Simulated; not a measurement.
The calculation used DFT PBE, scalar-relativistic, plane waves, PAW. Settings: cutoff 420 eV, Γ-centred meshes spaced at most about 0.3 Å⁻¹, and about 0.25 Å⁻¹ or finer for metals (2π included), Gaussian smearing. No spin polarisation.

All energies are static (0 K, no zero-point motion).

Question: Order these relaxed structures of Si₇P by energy, lowest first, with the energy over the lowest of them.
A.

```
Si P
1.0
     3.80149    2.19479    6.47384
    -3.80149    2.19479    6.47384
     0.00000   -4.38958    6.47384
Si P
14 2
Direct
  0.43850 0.43850 0.43850
  0.56150 0.56150 0.56150
  0.43898 0.93721 0.43898
  0.56102 0.06279 0.56102
  0.43898 0.43898 0.93721
  0.56102 0.56102 0.06279
  0.05895 0.05895 0.56257
  0.56257 0.05895 0.05895
  0.05895 0.56257 0.05895
  0.94105 0.94105 0.43743
  0.43743 0.94105 0.94105
  0.94105 0.43743 0.94105
  0.06279 0.56102 0.56102
  0.93721 0.43898 0.43898
  0.92938 0.92938 0.92938
  0.07062 0.07062 0.07062
```

B.

```
Si P
1.0
     3.79287    0.00000    0.00000
    -1.89643    3.28472    0.00000
     0.00000    0.00000   27.41046
Si P
14 2
Cartesian
  0.0000 0.0000 8.3700
  0.0000 0.0000 10.7233
  1.8964 1.0949 7.5540
  0.0000 2.1898 4.3683
  1.8964 1.0949 5.1875
  0.0000 0.0000 19.0404
  0.0000 0.0000 16.6871
  0.0000 2.1898 19.8564
  1.8964 1.0949 23.0421
  0.0000 2.1898 22.2229
  0.0000 0.0000 1.1827
  0.0000 0.0000 26.2277
  0.0000 2.1898 2.0027
  1.8964 1.0949 25.4078
  0.0000 2.1898 11.6527
  1.8964 1.0949 15.7578
```

Answer: B (0 meV/atom), A (34 meV/atom). Forms: B P-3m1; A R-3m. Counting Si atoms around P (those within 1.25 times the shortest such distance or 1.15 times the sum of covalent radii): B has P 3; A has P 3. B holds Si–Si nets (shortest 2.34 Å); A holds Si–Si bonds in all directions (shortest 2.34 Å). Both come from invented guesses.

No dispersion correction is applied, so the spacing and binding between layers, chains or molecules are poorly described (P-3m1), and this can change margins and order among such cells. Cells relaxed within their symmetry can be saddle points. Some candidate types were left out of the draw beforehand, so a known form may be missing.
